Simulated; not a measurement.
The system is NbTe2.

```xyz
3
Lattice="4.0629 0.0000 0.0000 -2.0314 3.5186 0.0000 0.0000 0.0000 6.5543" Properties=species:S:1:pos:R:3 pbc="T T T"
Nb    0.0000    0.0000    0.0000
Te    0.0000    2.3457    1.6517
Te    2.0314    1.1729    4.9026
```

Measurements of this composition are mostly on another form, of space group No. 12.

Base run:

- Program: an electronic-structure code
- Functional: PBEsol
- Potentials or basis: built-in PAW
- Cutoff: 420 eV (not typed: the program's choice for these potentials)
- k mesh: 5 × 5 × 3
- Occupations: gaussian, width 0.05 eV
- Spin: collinear spin, random start
- Starting moments: [-0.18, 0.0, 0.0] μB

Its results: band gap on the k mesh none (metal or under the smearing width); pressure -6.6 GPa; net moment 0.00 μB per cell; largest force 0.036 eV/Å.

**Question.** The run is repeated on the same cell with these changes: moments at the start from [-0.18, 0.0, 0.0] to [0.49, 0.0, 0.0]; hubbard terms from none to Nb d U = 8 eV; hubbard projectors from none to ortho-atomic (the default). What comes out?

**Answer.** Band gap on the k mesh none (metal or under the smearing width); pressure 2.8 GPa; net moment 1.72 μB per cell; site moments Nb +1.82; Te -0.22 μB; largest force 0.646 eV/Å.

Caveats: this functional lacks dispersion, which binds the layers, so the pressure and a relaxed spacing across them are unreliable; the PAW data sets come from PBE, with cores solved anew for the run's functional, which leaves a small shift of forces and pressure; the starting moments weren't kept (some runs); the magnetic or orbital state may not be the lowest (some runs); the U is typed as a test and isn't derived for this compound (some runs).

Wall-clock times with 3 atoms in the input: PBEsol single point, 2.5 s; PBEsol+U single point, 23 s. They ran on 2 threads of Arm Neoverse V2. Launch command: `dft run input.yaml --threads 2 --pin off --max-ram 5632MiB --backend cpu --events-out ev --progress --plain --runs-dir out`. This isn't a like-for-like benchmark. The hosts were shared with other jobs. The program was a development build.
